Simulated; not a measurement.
4 guesses for In2TeS and where they end

Theory: DFT PBE, scalar-relativistic, plane waves, PAW. Settings: cutoff 420 eV, Γ-centred meshes spaced at most about 0.3 Å⁻¹, and about 0.25 Å⁻¹ or finer for metals (2π included), Gaussian smearing. No spin polarisation in the final relaxations.

Each guess was relaxed in cell and atoms at zero pressure, within the symmetry of its start. Temperature and zero-point effects are left out. Coordination counts S or Te atoms around In (for each partner element, those within 1.25 times its shortest distance or 1.15 times the sum of covalent radii, where it is the nearest in units of that sum or under 1.3; a plus sign parts groups by distance over the sum of covalent radii; the shortest distance is added where it exceeds 1.18 times the sum of covalent radii; a slash parts the counts of unlike sites).

```tsv
guess	made from	start group	V start (Å³/atom)	end group	V end (Å³/atom)	coordination at the end	gap on mesh (eV)	E over the lowest end (meV/atom)
1	random cell	P6/mmm	27.3	P6/mmm	26.4	In 2	0	429
2	AgSbTe2 type	P4/mmm	26.2	P4/mmm	27.4	In 2+4/6	0	0
3	Dy2InAg type	P4/mmm	28.0	?	?	?	?	?
4	random cell	P-6m2	28.1	P-6m2	58.4	In 1	0	695
```

Guess 3 as it starts:

```cif
data_structure
_symmetry_space_group_name_H-M 'P4/mmm'
_symmetry_Int_Tables_number 123
_cell_length_a 3.7780
_cell_length_b 3.7780
_cell_length_c 7.8448
_cell_angle_alpha 90.000
_cell_angle_beta 90.000
_cell_angle_gamma 90.000
_cell_volume 111.97
loop_
_atom_site_label
_atom_site_type_symbol
_atom_site_symmetry_multiplicity
_atom_site_Wyckoff_symbol
_atom_site_fract_x
_atom_site_fract_y
_atom_site_fract_z
_atom_site_occupancy
In1 In 2 g 0.00000 0.00000 0.76543 1
Te1 Te 1 d 0.50000 0.50000 0.50000 1
S1 S 1 c 0.50000 0.50000 0.00000 1
```

Question: Predict the end of this guess and its energy over the lowest end.

Answer: It ends in Te and S ordered on caesium chloride sites, space group P4/mmm (No. 123), with a = 3.612 Å, c = 7.809 Å, 25.5 Å³/atom and no gap. It lies 189 meV/atom over the lowest end, above guess 2 and below guess 1. Counting S or Te atoms around In, this end has In 8 from 3.0 Å and the lowest (guess 2) has In 2+4/6.

```
In Te S
1.0
     3.61219    0.00000    0.00000
     0.00000    3.61219    0.00000
     0.00000    0.00000    7.80892
In Te S
2 1 1
Direct
  0.00000 0.00000 0.78710
  0.00000 0.00000 0.21290
  0.50000 0.50000 0.50000
  0.50000 0.50000 0.00000
```

Energies over the elements count from the elements' standard structures at the same level, with no fitted energy shifts.

Question: Is the lowest end bound against the elements?

Answer: Yes: its formation energy is −0.29 eV/atom. A negative formation energy is needed for stability but isn't enough: competing phases decide.

No dispersion correction is applied, so the spacing and binding between layers, chains or molecules are poorly described (P-6m2), and this can change margins and order among such cells. These runs have no spin–orbit coupling, which can matter for Te. The reference forms of S and Te are held partly by dispersion forces, which this level lacks. Cells relaxed within their symmetry can be saddle points; a later kick test found a lower structure for In2TeS P4/mmm. A lower structure may well exist outside this small set. Some structure types and database cells were kept out of the candidates from the start, so a known form may be missing.

Run times: 4 of the runs behind this (PBE cell relaxation; inputs of 4 atoms) took 40 to 79 s of wall time each, on one thread of AMD EPYC 9R45 (Zen 5). Launch command: `dft run input.yaml --threads 1 --pin off --max-ram 2560MiB --backend cpu --events-out ev --progress --plain --runs-dir out`. The hosts were shared with other jobs. The program was a development build.
